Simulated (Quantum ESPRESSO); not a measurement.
MoS2, a slab with vacuum:

```
CELL_PARAMETERS angstrom
3.16000 0.00000 0.00000
-1.58000 2.73664 0.00000
0.00000 0.00000 20.00000
ATOMIC_POSITIONS crystal
Mo 0.33333 0.66667 0.50000
S 0.66667 0.33333 0.57825
S 0.66667 0.33333 0.42175
```

* Program: Quantum ESPRESSO 7.5
* Task: phonons
* Functional: LDA
* Potentials or basis: PseudoDojo 0.4.1 SR LDA standard
* Cutoff: 1088 eV
* Density cutoff: 4354 eV
* k mesh: 12 × 12 × 1
* Occupations: gaussian, width 0.068 eV
* Spin: no spin polarisation
* Form of the LDA correlation: PW92
* Mixing beta: 0.5
* Most SCF iterations: 120
* SCF threshold: 6e-10 Ry

The atoms were relaxed first, and the response was taken there.

The first run showed a gap, so the response started from a second, tighter run with fixed occupations.

Which infrared line is the strongest?

The E' mode at 387 cm⁻¹, with 1.5 (D/Å)²/amu summed over its components.

Optical modes at Γ, degenerate ones joined, polar ones without the macroscopic field:
| cm⁻¹ | components | symmetry | active in | IR intensity, summed ((D/Å)²/amu) |
| --- | --- | --- | --- | --- |
| 287 | 2 | E'' | Raman | 0.00 |
| 387 | 2 | E' | IR and Raman | 1.52 |
| 410 | 1 | A'1 | Raman | 0.00 |
| 472 | 1 | A''2 | IR | 0.01 |

Born effective charge tensors (e):
atom 1, Mo
```
-1.12  0.00  0.00
 0.00 -1.12  0.00
 0.00  0.00 -0.12
```
atom 2, S
```
0.56 0.00 0.00
0.00 0.56 0.00
0.00 0.00 0.06
```
atom 3, S
```
0.56 0.00 0.00
0.00 0.56 0.00
0.00 0.00 0.06
```

Electronic dielectric tensor:
```
5.29 0.00 0.00
0.00 5.29 0.00
0.00 0.00 1.34
```

Caveat: the mesh is thin for the dielectric tensor, Born charges and intensities, which usually come out too large; on a mesh that holds Γ this program's dielectric tensor can be off by some percent beyond the error of the mesh.

Cost: the LDA phonon run behind this took 14 min on 4 MPI ranks of AMD EPYC 7R43 (Zen 3). The host was shared with other jobs, which can slow a run.
